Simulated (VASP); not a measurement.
MoS2, 6 atoms in the cell. The cell holds a slab with vacuum, 6 atoms: a = 3.172 Å, b = 3.172 Å, c = 43.380 Å, α = 90.00°, β = 90.00°, γ = 120.00°. The cell was built by a generator and needn't be a form met in nature.

```yaml
Program: VASP 6.6.1
Task: single point
Functional: PBE
Potentials_or_basis: VASP PAW PBE potentials, release 64 (Mo_sv, S)
Cutoff: 520 eV
k_mesh: 9 × 9 × 1
Occupations: gaussian, width 0.01 eV
Spin: no spin polarisation
Dipole_correction: yes
Further_INCAR_settings: ALGO = Fast; EDIFF = 1e-06; NBANDS = 35
```

Potentials or basis: VASP PAW PBE potentials, release 64 (Mo_sv, S).

The run is started by

```sh
$ cat potpaw_PBE.64/Mo_sv/POTCAR potpaw_PBE.64/S/POTCAR > POTCAR
$ mpirun -np 1 vasp_std > vasp.out
```

Hardware: 1 thread of Intel(R) Xeon(R) Platinum 8488C (Sapphire Rapids) (shared host).

Question: How long does it take, and how much memory?

Answer: Wall time 4.2 min on 1 thread of Intel(R) Xeon(R) Platinum 8488C (Sapphire Rapids), with other jobs on the host, peak memory 0.5 GiB. Counts: scf iterations 24, k points 12.
